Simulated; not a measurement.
## Hf₃ZrSe₈ (P2/m) at 2 levels of theory

One geometry, relaxed with PBE; plane waves with PAW potentials, scalar-relativistic. No spin polarisation. Gaps are the least over mesh and band path; pressure is positive in compression.

Space group P2/m (No. 10). a = 6.545 Å, b = 7.559 Å, c = 7.007 Å, α = 90.00°, β = 90.10°, γ = 90.00°
```json
{"atom": "Zr", "site": "1a", "symmetry": "2/m", "x": "0.0000", "y": "0.0000", "z": "0.0000"}
{"atom": "Hf", "site": "2j", "symmetry": "2", "x": "0.5000", "y": "0.7498", "z": "0.0000"}
{"atom": "Hf", "site": "1b", "symmetry": "2/m", "x": "0.0000", "y": "0.5000", "z": "0.0000"}
{"atom": "Se", "site": "4o", "symmetry": "1", "x": "0.8319", "y": "0.7484", "z": "0.7747"}
{"atom": "Se", "site": "2n", "symmetry": "m", "x": "0.3326", "y": "0.5000", "z": "0.7753"}
{"atom": "Se", "site": "2m", "symmetry": "m", "x": "0.3354", "y": "0.0000", "z": "0.7747"}
```

| level | cutoff (eV) | k mesh | gap (eV) | pressure (GPa) |
| --- | --- | --- | --- | --- |
| PBE | 420 | 6×6×6 | 0.49 | 0.0 |

Problem. What comes out on the same cell with PBEsol?

Solution.
| level | cutoff (eV) | k mesh | gap (eV) | pressure (GPa) |
| --- | --- | --- | --- | --- |
| PBEsol | 420 | 6×6×6 | 0.43 | -2.7 |

Spin-orbit coupling matters for the bands of heavy elements and is left out. The cell holds layers, chains or molecules and no dispersion correction was added, so their binding is poorly described.

It was reached by relaxing an invented guess, and it needn't be the stable form of this composition.

Wall-clock times with 12 atoms in the input, where recorded: PBE single point, 9.4 min; PBEsol single point, 11 min; PBE cell relaxation, 23 min. They ran on one thread of Intel Xeon Platinum 8488C (Sapphire Rapids). Launch command: `dft run input.yaml --threads 1 --pin off --max-ram 2560MiB --backend cpu --events-out ev --progress --plain --runs-dir out`. The times give a sense of scale, and aren't a controlled comparison. The hosts were shared, so the times are rough. The program was a development build.
